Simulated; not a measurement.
# HgSe: the change of formation energy and pressure with volume per atom

Results calculated with an electronic-structure code, not measured. Plane-wave density functional theory, PAW datasets, Gaussian smearing 0.05 eV: one cell in which all forces lie under 0.002 eV/angstrom; stress (xx yy zz yz xz xy) and pressure positive in compression; site moments are of spin alone; formation energy from the elements run alike, uncorrected.

Cell of the first row (space group Fm-3m, No. 225):
```
CELL_PARAMETERS angstrom
0.00000 2.79330 2.79330
2.79330 0.00000 2.79330
2.79330 2.79330 0.00000
ATOMIC_POSITIONS crystal
Hg 0.50000 0.50000 0.50000
Se 0.00000 0.00000 0.00000
```

Settings of every row: paw set soft_2; functional PBEsol; spin treatment none; moment partition spheres; spin axis none; wave cutoff 420 eV; k mesh 10x10x10; SCF start atoms; lower state search light; symmetry use detected.

Atom first moment, atom hubbard u: 0 on all atoms.

Limits: formation energy without spin-orbit coupling on heavy elements; the cell comes from a prototype or a list of computed structures and needn't be the stable phase.

```
row  volume per atom (Å³)  formation energy (eV per atom)  pressure (GPa)  energy above relaxed cell (meV per atom)
  1                21.794                         -0.1031            3.35                                      9.27
  2                22.248                         -0.1101            1.60                                       2.3
  3                22.702                         -0.1124            0.06                                         0
  4                23.026                         -0.1115           -0.93                                       0.9
  5                23.156                         -0.1106           -1.30                                      1.82
  6                 23.61                               ?               ?                                         ?
  7                25.584                         -0.0488           -6.26                                     63.56
  8                    27                          0.0143           -7.87                                    126.66
```

Question: what formation energy and pressure should row 6 give?

Worked fit of formation energy. Take u = (V_r/V)^(2/3) − 1 with V_r = 23.026 Å³ an atom, which is twice the finite (Eulerian) strain; such expansions in the strain, on which the Birch-Murnaghan equation of state is built, carry the rest volume and the bulk modulus. The shown rows have u = 0.03734, 0.02318, 0.00949, 0, -0.00375, -0.06782, -0.1007. Least squares give formation energy = −0.1115 − 0.20244 × u + 11.1646 × u² + 7.636 × u³ eV per atom; a parabola predicts inner rows, each left out in turn, worse (root mean square 0.00086 against 3.4e-05 eV per atom). All shown rows lie on it to the printed digit. The withheld row has u = -0.01656, so the fit gives −0.1115 − 0.20244 × (-0.01656) + 11.1646 × (-0.01656)² + 7.636 × (-0.01656)³ = -0.1051 eV per atom.

The calculation gave -0.1051 eV per atom. The fit meets it to the printed digit.

Worked fit of pressure. Take u = (V_r/V)^(2/3) − 1 with V_r = 23.026 Å³ an atom, which is twice the finite (Eulerian) strain; such expansions in the strain, on which the Birch-Murnaghan equation of state is built, carry the rest volume and the bulk modulus. The shown rows have u = 0.03734, 0.02318, 0.00949, 0, -0.00375, -0.06782, -0.1007. Least squares give pressure = −0.929 + 100.902 × u + 352.72 × u² + 349.5 × u³ GPa; a parabola predicts inner rows, each left out in turn, worse (root mean square 0.039 against 0.011 GPa). All shown rows lie on it to the printed digit. The pressure vanishes at u = 0.0089, or V = 22.72 Å³ an atom, and there the bulk modulus at fixed shape and fractions is B = −V dP/dV = (2/3)(1 + u) dP/du = 72.2 GPa. The withheld row has u = -0.01656, so the fit gives −0.929 + 100.902 × (-0.01656) + 352.72 × (-0.01656)² + 349.5 × (-0.01656)³ = -2.50 GPa.

The calculation gave -2.50 GPa. The fit meets it to the printed digit.

The other values of row 6: energy above relaxed cell 7.27 meV per atom.

Cost: 8 timed runs behind this (PBEsol single point; inputs of 2 atoms) took 1.4 to 1.5 s of wall time each (median 1.4 s), on 4 threads (processor not recorded). The program was a development build.
